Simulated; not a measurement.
Molecular dynamics on a 1×1×1 supercell (4 atoms) of ZnHgO2 (ordering on zincblende), relaxed with r2SCAN. Forces come from r2SCAN: a Langevin thermostat at fixed volume, 300 K, steps of 2 fs. Classical nuclei, no spin polarisation; a few dozen steps show the first response, not equilibrium. The structure comes from a prototype and may be hypothetical.

```yaml
crystal:
  lattice:
    - [1.664854775, 0.9612043525, 5.9297020138]
    - [-1.664854775, 0.9612043525, 5.9297020138]
    - [0.0, -1.9224087051, 5.9297020137]
  atoms:
    - { symbol: Zn, position: [0.9988710768, -0.0011289232, -0.0011289232] }
    - { symbol: Hg, position: [0.4914754378, 0.4914754378, 0.4914754378] }
    - { symbol: O, position: [0.3678221922, 0.3678221922, 0.3678221922] }
    - { symbol: O, position: [0.8918312932, 0.8918312932, 0.8918312932] }
kpoints:
  mp_grid: { grid: [4, 4, 4] }
hamiltonian:
  xc: r2scan
scf:
  occupations: { method: fermi_dirac, width: 0.026 }
md:
  ensemble: nvt_langevin
  temperature: 300
  timestep: 2.0
  n_steps: 20
  initial_velocities: maxwell_boltzmann
  seed: 103
```

Run as `dft run input.yaml --threads 4 --pin off --max-ram 3686MiB --backend cpu --events-out ev --progress --plain --runs-dir out`.

Task: What wall time did it need on 4 threads of Arm Neoverse N1, on a shared host, load about 0.9 per core, and what peak of host memory did it reach?

Result: About 110 s, with a peak of 0.52 GiB.

| step | t (fs) | T (K) | free energy F from step 0 (meV/atom) | kinetic energy (meV/atom) | largest force (eV/Å) |
| --- | --- | --- | --- | --- | --- |
| 0 | 0 | 225 | 0.0 | 29.1 | 0.02 |
| 1 | 2 | 227 | 0.4 | 29.3 | 0.16 |
| 2 | 4 | 198 | 1.7 | 25.6 | 0.32 |
| 3 | 6 | 170 | 3.7 | 21.9 | 0.48 |
| 4 | 8 | 135 | 6.1 | 17.4 | 0.61 |
| 5 | 10 | 111 | 8.4 | 14.4 | 0.72 |
| 6 | 12 | 83 | 10.6 | 10.8 | 0.81 |
| 7 | 14 | 93 | 12.7 | 12.0 | 0.89 |
| 8 | 16 | 61 | 14.4 | 7.9 | 0.94 |
| 9 | 18 | 66 | 15.1 | 8.5 | 0.95 |
| 10 | 20 | 101 | 14.9 | 13.1 | 0.93 |
| 11 | 22 | 106 | 13.9 | 13.7 | 0.87 |
| 12 | 24 | 125 | 12.8 | 16.2 | 0.79 |
| 13 | 26 | 149 | 11.6 | 19.2 | 0.77 |
| 14 | 28 | 167 | 10.7 | 21.6 | 0.81 |
| 15 | 30 | 185 | 10.1 | 24.0 | 0.84 |
| 16 | 32 | 238 | 10.1 | 30.8 | 0.88 |
| 17 | 34 | 215 | 10.8 | 27.8 | 0.91 |
| 18 | 36 | 233 | 11.9 | 30.1 | 0.93 |
| 19 | 38 | 230 | 13.5 | 29.8 | 0.94 |
| 20 | 40 | 208 | 15.7 | 26.9 | 0.96 |

The temperature starts at 225 K, is lowest at step 8 (61 K, 16 fs) and ends at 208 K. The thermostat hasn't had time to restore it. The atoms start on their lattice sites with kinetic energy alone, so much of it first passes into potential energy. The first value is 3/4 of the setting, since velocities are drawn without the motion of the centre of mass and T is counted over all atoms. By the last step the atoms have moved 0.06 Å in the root mean square, the drift of the whole cell taken out, 0.09 Å at most.

Positions (Å) and forces (eV/Å) at step 20:
```
Zn   1.657   0.939   5.969     0.008  -0.440  -0.848
Hg   0.009   0.034   8.727     0.064   0.180   0.630
O   -0.008  -0.094   6.577     0.029   0.494  -0.405
O    0.029   0.042  15.853    -0.101  -0.234   0.623
```
